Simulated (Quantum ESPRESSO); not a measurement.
# HfScHgH4 (I-4) in Quantum ESPRESSO: further runs, part 2 of 2

Quantum ESPRESSO 7.5. Earlier steps stand in the parts before.

## Step 3: Real-space fields, PW91

Input file pw.in:

```
&CONTROL
  calculation = 'scf'
  prefix = 'pwscf'
  outdir = './tmp'
  pseudo_dir = './pseudo'
  tprnfor = .true.
  tstress = .true.
  disk_io = 'low'
/
&SYSTEM
  ibrav = 0
  nat = 7
  ntyp = 4
  ecutwfc = 40
  ecutrho = 240
  nbnd = 28
  input_dft = 'pw91'
  occupations = 'smearing'
  smearing = 'gaussian'
  degauss = 0.01469973
/
&ELECTRONS
  conv_thr = 1.4d-09
  electron_maxstep = 120
  mixing_beta = 0.5
/
ATOMIC_SPECIES
Hf   178.4900 Hf.LDA_PW-JTH.UPF
Sc    44.9559 Sc.LDA_PW-JTH.UPF
Hg   200.5920 Hg.LDA_PW-JTH.UPF
H      1.0080 H.LDA_PW-JTH.UPF
CELL_PARAMETERS bohr
  -4.5271679140    4.5271679140    8.5663434793
   4.5271679140   -4.5271679140    8.5663434793
   4.5271679140    4.5271679140   -8.5663434793
ATOMIC_POSITIONS bohr
Hf     0.0000000000    4.5271679140    4.2831717396
Sc     4.5271679140    0.0000000000    4.2831717396
Hg     0.0000000000    0.0000000000    8.5663434793
H      2.2235321477    1.8569401082   -2.0364339179
H      2.3036357662    2.6702278058    6.5299095613
H      2.6702277605   -2.3036358115   10.6027774829
H      1.8569401534    6.8308037255    2.0364338323
K_POINTS automatic
8 8 8 0 0 0
```

Input file pp_density.in:

```
&INPUTPP
  prefix = 'pwscf'
  outdir = './tmp'
  filplot = 'density.dat'
  plot_num = 0
/
&PLOT
  nfile = 1
  filepp(1) = 'density.dat'
  iflag = 3
  output_format = 6
  fileout = 'density.cube'
/
```

Input file pp_potential.in:

```
&INPUTPP
  prefix = 'pwscf'
  outdir = './tmp'
  filplot = 'potential.dat'
  plot_num = 11
/
&PLOT
  nfile = 1
  filepp(1) = 'potential.dat'
  iflag = 3
  output_format = 6
  fileout = 'potential.cube'
/
```

Input file pp_potential_ks.in:

```
&INPUTPP
  prefix = 'pwscf'
  outdir = './tmp'
  filplot = 'potential_ks.dat'
  plot_num = 1
/
&PLOT
  nfile = 1
  filepp(1) = 'potential_ks.dat'
  iflag = 3
  output_format = 6
  fileout = 'potential_ks.cube'
/
```

Potentials or basis: JTH 2.0 LDA.

On the command line:

```sh
OMP_NUM_THREADS=1 pw.x -in pw.in > pw.out
OMP_NUM_THREADS=1 pp.x -in pp_density.in > pp_density.out
OMP_NUM_THREADS=1 pp.x -in pp_potential.in > pp_potential.out
OMP_NUM_THREADS=1 pp.x -in pp_potential_ks.in > pp_potential_ks.out
```

pw.out:

```text
This program is part of the open-source Quantum ESPRESSO suite
     for quantum simulation of materials; please cite
         "P. Giannozzi et al., J. Phys.:Condens. Matter 21 395502 (2009);
         "P. Giannozzi et al., J. Phys.:Condens. Matter 29 465901 (2017);
         "P. Giannozzi et al., J. Chem. Phys. 152 154105 (2020);
     in publications or presentations arising from this work. More details at

     file Hf.LDA_PW-JTH.UPF: wavefunction(s)  5S 5P 6P 5D 0D renormalized
     file Sc.LDA_PW-JTH.UPF: wavefunction(s)  4S 3P 0P 3D 0D renormalized
     file Hg.LDA_PW-JTH.UPF: wavefunction(s)  6S 0S 6P 0P 5D 0D renormalized
     file H.LDA_PW-JTH.UPF: wavefunction(s)  1S 0S 0P renormalized

     IMPORTANT: XC functional enforced from input :
     Exchange-correlation= PW91
                           (   1   4   2   2   0   0   0)
     Any further DFT definition will be discarded
     Please, verify this is what you really want

     Message from routine setup:
     using ibrav=0 with symmetry is DISCOURAGED, use correct ibrav instead

     G-vector sticks info
     --------------------
     sticks:   dense  smooth     PW     G-vecs:    dense   smooth      PW
     Sum        2097    1399    471                44107    24087    4789

     Using Slab Decomposition

     bravais-lattice index     =            0
     lattice parameter (alat)  =      10.6945  a.u.
     unit-cell volume          =     702.2774 (a.u.)^3
     number of atoms/cell      =            7
     number of atomic types    =            4
     number of electrons       =        39.00
     number of Kohn-Sham states=           28
     kinetic-energy cutoff     =      40.0000  Ry
     charge density cutoff     =     240.0000  Ry
     scf convergence threshold =      1.4E-09
     mixing beta               =       0.5000
     number of iterations used =            8  plain     mixing
     Exchange-correlation= PW91
                           (   1   4   2   2   0   0   0)

     celldm(1)=  10.694519  celldm(2)=   0.000000  celldm(3)=   0.000000
     celldm(4)=   0.000000  celldm(5)=   0.000000  celldm(6)=   0.000000

     crystal axes: (cart. coord. in units of alat)
               a(1) = (  -0.423317   0.423317   0.801003 )
               a(2) = (   0.423317  -0.423317   0.801003 )
               a(3) = (   0.423317   0.423317  -0.801003 )

     reciprocal axes: (cart. coord. in units 2 pi/alat)
               b(1) = (  0.000000  1.181149  0.624217 )
               b(2) = (  1.181149  0.000000  0.624217 )
               b(3) = (  1.181149  1.181149  0.000000 )

     PseudoPot. # 1 for Hf read from file:
     Hf.LDA_PW-JTH.UPF
     Pseudo is Projector augmented-wave + core cor, Zval = 12.0
     Generated using ATOMPAW code
     Shape of augmentation charge: SINC**2
     Using radial grid of 1119 points,  6 beta functions with:
                l(1) =   0
                l(2) =   0
                l(3) =   1
                l(4) =   1
                l(5) =   2
                l(6) =   2
     Q(r) pseudized with 0 coefficients

     PseudoPot. # 2 for Sc read from file:
     Sc.LDA_PW-JTH.UPF
     Pseudo is Projector augmented-wave + core cor, Zval = 11.0
     Generated using ATOMPAW code
     Shape of augmentation charge: BESSEL
     Using radial grid of 1021 points,  6 beta functions with:
                l(1) =   0
                l(2) =   0
                l(3) =   1
                l(4) =   1
                l(5) =   2
                l(6) =   2
     Q(r) pseudized with 0 coefficients

     PseudoPot. # 3 for Hg read from file:
     Hg.LDA_PW-JTH.UPF
     Pseudo is Projector augmented-wave + core cor, Zval = 12.0
     Generated using ATOMPAW code
     Shape of augmentation charge: SINC**2
     Using radial grid of 1128 points,  6 beta functions with:
                l(1) =   0
                l(2) =   0
                l(3) =   1
                l(4) =   1
                l(5) =   2
                l(6) =   2
     Q(r) pseudized with 0 coefficients

     PseudoPot. # 4 for H  read from file:
     H.LDA_PW-JTH.UPF
     Pseudo is Projector augmented-wave + core cor, Zval =  1.0
     Generated using ATOMPAW code
     Shape of augmentation charge: SINC**2
     Using radial grid of  777 points,  3 beta functions with:
                l(1) =   0
                l(2) =   0
                l(3) =   1
     Q(r) pseudized with 0 coefficients

     atomic species   valence    mass     pseudopotential
     Hf               12.00   178.49000     Hf( 1.00)
     Sc               11.00    44.95590     Sc( 1.00)
     Hg               12.00   200.59200     Hg( 1.00)
     H                 1.00     1.00800     H ( 1.00)

      4 Sym. Ops. (no inversion) found

   Cartesian axes

     site n.     atom                  positions (alat units)
         1        Hf     tau(   1) = (   0.0000000   0.4233166   0.4005016  )
         2        Sc     tau(   2) = (   0.4233166   0.0000000   0.4005016  )
         3        Hg     tau(   3) = (   0.0000000   0.0000000   0.8010031  )
         4        H      tau(   4) = (   0.2079132   0.1736347  -0.1904185  )
         5        H      tau(   5) = (   0.2154034   0.2496819   0.6105847  )
         6        H      tau(   6) = (   0.2496819  -0.2154034   0.9914216  )
         7        H      tau(   7) = (   0.1736347   0.6387200   0.1904185  )

     number of k points=    78  Gaussian smearing, width (Ry)=  0.0147
                       cart. coord. in units 2pi/alat
        k(    1) = (   0.0000000   0.0000000   0.0000000), wk =   0.0039062
        k(    2) = (   0.1476436   0.1476436   0.0000000), wk =   0.0156250
        k(    3) = (   0.2952872   0.2952872   0.0000000), wk =   0.0156250
        k(    4) = (   0.4429309   0.4429309   0.0000000), wk =   0.0156250
        k(    5) = (  -0.5905745  -0.5905745   0.0000000), wk =   0.0078125
        k(    6) = (   0.1476436   0.0000000   0.0780272), wk =   0.0312500
[... 70 lines left out ...]
        k(   77) = (  -0.2952872  -1.0335053   0.0780272), wk =   0.0312500
        k(   78) = (   0.7382181   0.1476436   0.0000000), wk =   0.0156250

     Dense  grid:    44107 G-vectors     FFT dimensions: (  54,  54,  54)

     Smooth grid:    24087 G-vectors     FFT dimensions: (  45,  45,  45)

     Check: negative core charge=   -0.000003

     Initial potential from superposition of free atoms

     starting charge      38.9961, renormalised to      39.0000
     Starting wfcs are   74 randomized atomic wfcs

     Self-consistent Calculation

     iteration #  1     ecut=    40.00 Ry     beta= 0.50
     Davidson diagonalization with overlap
     ethr =  1.00E-02,  avg # of iterations =  2.0

     total energy              =   -1669.34048174 Ry
     estimated scf accuracy    <       0.49314346 Ry

     iteration #  2     ecut=    40.00 Ry     beta= 0.50
     Davidson diagonalization with overlap
     ethr =  1.26E-03,  avg # of iterations =  2.9
[... 11 lines left out ...]
     iteration #  4     ecut=    40.00 Ry     beta= 0.50
     Davidson diagonalization with overlap
     ethr =  4.66E-04,  avg # of iterations =  1.2

     total energy              =   -1669.45832692 Ry
     estimated scf accuracy    <       0.00153097 Ry

     iteration #  5     ecut=    40.00 Ry     beta= 0.50
     Davidson diagonalization with overlap
     c_bands:  1 eigenvalues not converged
     ethr =  3.93E-06,  avg # of iterations = 11.5

     total energy              =   -1669.46420035 Ry
     estimated scf accuracy    <       0.00271472 Ry

     iteration #  6     ecut=    40.00 Ry     beta= 0.50
     Davidson diagonalization with overlap
     ethr =  3.93E-06,  avg # of iterations =  2.0

     total energy              =   -1669.46448619 Ry
     estimated scf accuracy    <       0.00020362 Ry
[... 33 lines left out ...]
     total energy              =   -1669.46457155 Ry
     estimated scf accuracy    <       0.00000001 Ry

     iteration # 12     ecut=    40.00 Ry     beta= 0.50
     Davidson diagonalization with overlap
     ethr =  3.01E-11,  avg # of iterations =  8.6

     End of self-consistent calculation

          k = 0.0000 0.0000 0.0000 (  2977 PWs)   bands (ev):

   -54.8067 -42.3977 -23.5191 -23.3443 -23.3443 -21.1694 -20.9649 -20.9649
    -0.6018   0.3059   0.3059   0.3451   0.5641   0.6147   3.8976   3.8976
     4.3434   6.4588   6.7894   8.4398   8.8791   9.6060   9.6060   9.8770
    10.4216  10.4216  10.8388  11.5340

          k = 0.1476 0.1476 0.0000 (  2995 PWs)   bands (ev):

   -54.8067 -42.3977 -23.5191 -23.3449 -23.3436 -21.1694 -20.9673 -20.9650
    -0.4203   0.2826   0.3088   0.3403   0.5782   0.6293   3.6374   3.9015
     4.3397   6.5696   7.0179   8.2601   8.6493   9.1238   9.7996   9.8709
    10.2789  10.4375  10.6973  11.6847
[... 526 lines left out ...]
          k = 0.7382 0.1476 0.0000 (  3002 PWs)   bands (ev):

   -54.8066 -42.3976 -23.5196 -23.3459 -23.3429 -21.1699 -20.9703 -20.9674
     0.1151   0.2425   0.3025   0.5498   0.6637   1.1171   2.7298   3.1987
     4.0892   6.2283   7.5783   7.9317   8.3459   8.7121   9.2200   9.3939
     9.7999   9.9603  11.3893  11.8667

     the Fermi energy is     7.8451 ev

!    total energy              =   -1669.46457158 Ry
     total all-electron energy =     -1669.464572 Ry
     estimated scf accuracy    <          1.3E-09 Ry
     smearing contrib. (-TS)   =      -0.00718430 Ry
     internal energy E=F+TS    =   -1669.45738728 Ry

     The total energy is F=E-TS. E is the sum of the following terms:
     one-electron contribution =     -99.74769429 Ry
     hartree contribution      =      65.97552194 Ry
     xc contribution           =     -54.47483740 Ry
     ewald contribution        =    -194.25299656 Ry
     one-center paw contrib.   =   -1386.95738098 Ry

     convergence has been achieved in  12 iterations

     Forces acting on atoms (cartesian axes, Ry/au):

     atom    1 type  1   force =     0.00000000    0.00000000    0.00000000
     atom    2 type  2   force =     0.00000000    0.00000000    0.00000000
     atom    3 type  3   force =    -0.00000000   -0.00000000   -0.00000000
     atom    4 type  4   force =    -0.01569089   -0.00382798   -0.02112229
     atom    5 type  4   force =     0.01569089    0.00382798   -0.02112229
     atom    6 type  4   force =     0.00382798   -0.01569089    0.02112229
     atom    7 type  4   force =    -0.00382798    0.01569089    0.02112229

     Total force =     0.053179     Total SCF correction =     0.000006

     Computing stress (Cartesian axis) and pressure

          total   stress  (Ry/bohr**3)                   (kbar)     P=      -63.43
  -0.00043020  -0.00000000  -0.00000000          -63.28       -0.00       -0.00
   0.00000000  -0.00043020   0.00000000            0.00      -63.28        0.00
   0.00000000   0.00000000  -0.00043307            0.00        0.00      -63.71

=------------------------------------------------------------------------------=
   JOB DONE.
=------------------------------------------------------------------------------=
```

Wall time 3.5 min (1 thread of Intel Xeon Platinum 8488C (Sapphire Rapids), shared host); peak memory 0.31 GiB.

What came out:

* Free energy: -22714.2226 eV
* Pressure: -6.3 GPa
* Largest force: 0.684 eV/Å
* Band gap on the k mesh: none (metal or under the smearing width)

Forces in eV/Å, atoms in the order of the input:
```
Hf   0.000  0.000  0.000
Sc   0.000  0.000  0.000
Hg   0.000  0.000  0.000
H   -0.403 -0.098 -0.543
H    0.403  0.098 -0.543
H    0.098 -0.403  0.543
H   -0.098  0.403  0.543
```

Caveat: the potentials were made for another functional, which shifts forces and pressure; the cutoff is low for these files, which shifts pressure and relaxed volume.
